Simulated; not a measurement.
The cell below belongs to a search over invented structures; it isn't taken from experiment.

Input and command of a plane-wave DFT calculation:

```yaml
crystal:
  lattice:
    - [3.59895222, 0.0, 0.0]
    - [0.0, 3.59895222, 0.0]
    - [0.0, 0.0, 5.54169913]
  atoms:
    - { symbol: V, position: [0.5, 0.5, 0.39290944], spin: 2.0 }
    - { symbol: Se, position: [0.0, 0.0, 0.0724599] }
    - { symbol: Se, position: [0.0, 0.0, 0.69458767] }
basis:
  ecutwfc: 420
kpoints:
  mp_grid: { grid: [4, 4, 3] }
hamiltonian:
  xc: pbe
scf:
  occupations: { method: gaussian, width: 0.15 }
  lower_state_search: "off"
output:
  forces: true
  stress: true
  eigenvalues: true
  populations: true
magnetization:
  spin_polarized: true
relax:
  adjacent_minimum: "off"
  f_tol: 0.08
  max_steps: 16
  cell: { stress_tol: 0.8 }
```

```bash
dft run input.yaml --threads 1 --pin off --max-ram 2560MiB --backend cpu --events-out ev --progress --plain --runs-dir out
```

Processor: Arm Neoverse N1, 1 thread, on a host shared with other jobs.

Problem. How long does it run, and how much memory does it take?

Solution. About 3.1 min, peak memory 0.34 GiB. It solves 29 bands at 12 k points (after reduction by symmetry) with about 1273 plane waves (on the last cell), in 165 SCF iterations over 14 ionic steps.
